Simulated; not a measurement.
# ¹⁷O NMR of the central transition in CeSiO4

Cell: a COD entry, its atoms then relaxed with PBE in this cell.

Space group I4_1/amd:1 (No. 141); a = 6.9564, c = 6.1953 Å.

| site | Wyckoff | site symmetry | x | y | z |
| --- | --- | --- | --- | --- | --- |
| Ce | 4a | -4m2 | 0.0000 | 0.5000 | 0.2500 |
| Si | 4b | -4m2 | 0.5000 | 0.0000 | 0.2500 |
| O | 16h | .m. | 0.5000 | 0.3194 | 0.8312 |

One atom of each set is listed; the run and its k-mesh use a cell of 12 atoms with edges of 5.81, 5.81, 5.81 Å.

Method: Kohn–Sham DFT, LDA, plane waves and PAW, scalar-relativistic, 420 eV cutoff, Γ-centred 5×5×5 k-points, Fermi–Dirac smearing 0.02 eV.

¹⁷O has I = 5/2 and Q = -25.58 mb (Pyykkö 2018); at 21.1 T its Larmor frequency is ν₀ = 121.8 MHz. Only the quadrupole interaction is simulated: positions count from each site's isotropic chemical shift, and J coupling is left out, as are shift anisotropy and dipolar coupling, which fast spinning averages.

Q: What does the ¹⁷O spectrum (fast magic-angle spinning) show for each site?

A: 

```csv
site,first shell,C_Q (MHz),η,P_Q (MHz),δ_QIS (ppm),breadth (kHz)
O,"1 Si at 1.63 Å, 2 Ce at 2.28–2.41 Å",-2.43,0.49,2.52,-2.58,0.729
```

δ_QIS = −(ν_Q²/30ν₀²)[I(I+1) − 3/4](1 + η²/3) × 10⁶ ppm with ν_Q = 3|C_Q|/[2I(2I−1)]; it falls as 1/B₀² in ppm, and the breadth as 1/B₀ in kHz.

At O V_zz points along its shortest bond, to Si (within 4°).

Without spin–orbit coupling the gradients at and beside Ce can be off by some per cent, at some sites by more.

Run time: the run behind this (12 atoms in its input) needed 16 s of wall time on one thread of Arm Neoverse V2. Launch command: `dft run input.yaml --threads 1 --pin off --max-ram 2560MiB --backend cpu --events-out ev --progress --plain --runs-dir out`. The host was shared, so the time is rough. The program was a development build.
